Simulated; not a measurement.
## Gradients around a point defect in AlAs with an As vacancy

Defect: an As vacancy, cell charge +3, 53 atoms; a supercell of AlAs (zinc blende type, F-43m) built from a COD entry, with the ions relaxed around the defect (PBE).

```cif
data_Al27As26
_symmetry_space_group_name_H-M 'F-43m'
_symmetry_Int_Tables_number 216
_cell_length_a 16.9824
_cell_length_b 16.9824
_cell_length_c 16.9824
_cell_angle_alpha 90.000
_cell_angle_beta 90.000
_cell_angle_gamma 90.000
loop_
_atom_site_label
_atom_site_type_symbol
_atom_site_symmetry_multiplicity
_atom_site_Wyckoff_symbol
_atom_site_fract_x
_atom_site_fract_y
_atom_site_fract_z
Al1 Al 16 e 0.3979 0.1021 0.3979
Al3 Al 24 g 0.7500 0.0839 0.7500
Al5 Al 48 h 0.7534 0.9175 0.5825
Al14 Al 4 d 0.7500 0.7500 0.7500
Al18 Al 16 e 0.0835 0.5835 0.9165
As28 As 48 h 0.6676 0.9964 0.6676
As31 As 16 e 0.8330 0.8330 0.6670
As35 As 16 e 0.1666 0.6666 0.8334
As41 As 24 f 0.0000 0.6650 0.0000
```

One atom of each set is listed; the run and its k-mesh use a cell of 53 atoms with edges of 12.01, 12.01, 12.01 Å.

The vacancy sits at fractional position (0.5000, 0.0000, 0.5000).

Computed with an electronic-structure code: DFT, r2SCAN, plane waves and PAW, scalar-relativistic, 500 eV cutoff, Γ-centred 2×2×2 k-points, Fermi–Dirac smearing 0.01 eV, cell charge +3.

Conventions: |V_zz| ≥ |V_yy| ≥ |V_xx|, η = (V_xx − V_yy)/V_zz, C_Q = eQV_zz/h.

Moments used: Q(27Al) = 146.6 mb; Q(75As) = 311.0 mb.

Question: List the sites by distance from the defect with their parameters.

Answer: The run is not spin-polarised.

```tsv
site	atoms alike	distance (Å)	to the next image (Å)	V_zz (10²¹ V/m²)	η	C_Q (MHz)
Al1	4	3.00	9.71	7.96	0.00	28.2
As28	12	4.03	7.98	-4.36	0.60	-32.7
Al5	12	4.74	8.35	-0.84	0.75	-2.98
As41	6	5.69	8.94	0.59	0.22	4.47
Al3	6	6.17	6.17	0.60	0.31	2.11
As35	4	6.93	6.93	-1.00	0.00	-7.52
As31	4	6.93	6.93	-0.70	0.00	-5.26
Al18	4	7.35	7.35	-0.008	0.00	-0.028
Al14	1	7.35	7.35	0.00	–	0
```

In the pure host every site is cubic and has no gradient, so all of these come from the defect and its images; values under about 0.05 can also be noise of the relaxation.

The defect repeats with the cell of 53 atoms, so it feels its images. Al3, As35, As31, Al18 and Al14 lie about as near to a second image as to the first, so V_zz and η there (zeros too) aren't those beside a lone defect. A uniform background compensates the cell's charge. With these PAW files V_zz is typically within 2 to 3 % of all-electron values, but misses above 10 % occur on Al. With a gap of 1.0 eV on this mesh, small gradients can still move by 0.1 × 10²¹ V/m² or more as the k-mesh gets denser.

Hardware: 4 threads of Arm Neoverse V2 (aarch64; 8 cores open to the job, memory cap 8.0 GiB, no GPU), a shared host with a load of 0.5 a core. Wall time 74 s, CPU time 4.8 min, peak memory 6.5 GiB.
